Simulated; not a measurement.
Structures of TaP3: which is lowest?

Plane-wave DFT with scalar-relativistic PAW potentials, cutoff 420 eV, Γ-centred meshes chosen by cell and gap, Gaussian smearing with energies taken to zero width. Every cell was relaxed (cell and atoms) in a run of its own, within the symmetry of its start. Functional: PBE.

Relaxed structures (starts from databases or built by putting these elements on another compound's sites):
A. Pm-3m, 4 atoms in the computed cell, a = 4.817 Å; sites (symmetry × multiplicity) Ta m-3m × 1, P 4/mm.m × 3; start: built
B. P6_3/mmc, 8 atoms in the computed cell, a = 4.327 Å, c = 7.932 Å; sites (symmetry × multiplicity) Ta -6m2 × 2, P -6m2 × 2 + 3m. × 4; start: built
C. P6_3/mcm, 8 atoms in the computed cell, a = 4.875 Å, c = 6.528 Å; sites (symmetry × multiplicity) Ta -3.m × 2, P m2m × 6; start: built

Problem. Rank them by energy. Could pressure change the order?

Solution.
```tsv
structure	group	E − E(lowest) (meV/atom)	V (Å³/atom)	gap on mesh (eV)
B	P6_3/mmc	0.0	16.08	0.00
C	P6_3/mcm	212	16.79	0.00
A	Pm-3m	455	27.94	0.00
```

B is lowest, 212 meV/atom under C. The lowest is also the densest of these, so pressure wouldn't bring one of the others in at first order. Other structures may lie lower than all of these, and vibrations aren't counted.

Spin-orbit coupling is left out, which matters for the bands of heavy elements.

Timing: 3 timed runs behind this (PBE cell relaxation; inputs of 4 to 8 atoms) needed 39 s to 2 min of wall time each, on one thread of Arm Neoverse V1 or Intel Xeon Platinum 8259CL (Skylake/Cascade Lake). Launch command: `dft run input.yaml --threads 1 --pin off --max-ram 2560MiB --backend cpu --events-out ev --progress --plain --runs-dir out`. The hosts were shared, so the times are rough. The program was a development build.
